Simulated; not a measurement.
The calculation used an electronic-structure code, DFT PBE, scalar-relativistic, plane waves, PAW. Several structures of AlIn2Sb3 were relaxed, and the powder pattern of one of them was computed from 10° to 70° in 2θ (λ = 1.5406 Å; lines under 1 % are left out).

Cu Kα1 powder pattern (kinematic, no thermal factors).
```json
{"2θ (°)": "16.16", "relative intensity": "83"}
{"2θ (°)": "16.54", "relative intensity": "6"}
{"2θ (°)": "23.20", "relative intensity": "2"}
{"2θ (°)": "28.18", "relative intensity": "10"}
{"2θ (°)": "32.65", "relative intensity": "25"}
{"2θ (°)": "32.85", "relative intensity": "97"}
{"2θ (°)": "33.43", "relative intensity": "41"}
{"2θ (°)": "36.81", "relative intensity": "100"}
{"2θ (°)": "37.34", "relative intensity": "21"}
{"2θ (°)": "43.66", "relative intensity": "13"}
{"2θ (°)": "44.27", "relative intensity": "6"}
{"2θ (°)": "47.43", "relative intensity": "18"}
{"2θ (°)": "49.87", "relative intensity": "2"}
{"2θ (°)": "52.91", "relative intensity": "24"}
{"2θ (°)": "56.08", "relative intensity": "13"}
{"2θ (°)": "58.26", "relative intensity": "24"}
{"2θ (°)": "59.39", "relative intensity": "17"}
{"2θ (°)": "60.89", "relative intensity": "5"}
{"2θ (°)": "61.01", "relative intensity": "1"}
{"2θ (°)": "61.38", "relative intensity": "2"}
{"2θ (°)": "61.99", "relative intensity": "21"}
{"2θ (°)": "68.41", "relative intensity": "3"}
{"2θ (°)": "68.87", "relative intensity": "29"}
```

Task: Which structure gives it?
A. Space group P6/mmm (No. 191), hexagonal, a = 6.329 Å, c = 5.356 Å. Around Al lie 6 In at 3.65 Å and 12 Sb at 4.15 Å; In has 6 Sb at 3.24 Å, 3 Al at 3.65 Å and 3 In at 3.65 Å; Sb has 4 Sb at 3.16 Å, 4 In at 3.24 Å and 4 Al at 4.15 Å.
B. Space group R-3m (No. 166), trigonal, a = 6.625 Å, c = 13.286 Å. Around Al lie 6 Sb at 2.93 Å and 6 In at 3.87 Å; around In lie 1 In at 3.26 Å, 3 Sb at 3.39 Å, 6 Sb at 3.69 Å, 3 Al at 3.87 Å and 3 In at 4.00 Å; Sb is surrounded by 2 Al at 2.93 Å, 4 Sb at 3.31 Å, 2 In at 3.39 Å and 4 In at 3.69 Å.
C. Space group Pmmm (No. 47), orthorhombic, a = 3.052 Å, b = 6.077 Å, c = 9.150 Å. Al is surrounded by 2 In at 2.94 Å, 2 Sb at 3.04 Å and 2 Al at 3.05 Å; In has 1 Al at 2.94 Å, 2 Sb at 3.04 Å, 2 In at 3.05 Å and 1 In at 3.27 Å; around Sb on a site of symmetry mmm lie 2 Al at 3.04 Å and 4 Sb at 3.05–3.06 Å; 1 more site not described.

Result: A. Its strongest line, at 2θ = 36.81°, has d = λ/(2 sin θ) = 2.440 Å and is the (2 0 1) reflection of the conventional P6/mmm cell with a = 6.329 Å, c = 5.356 Å. The others have their strongest lines at 31.9° (B); 29.2° (C).

The cells needn't be stable.
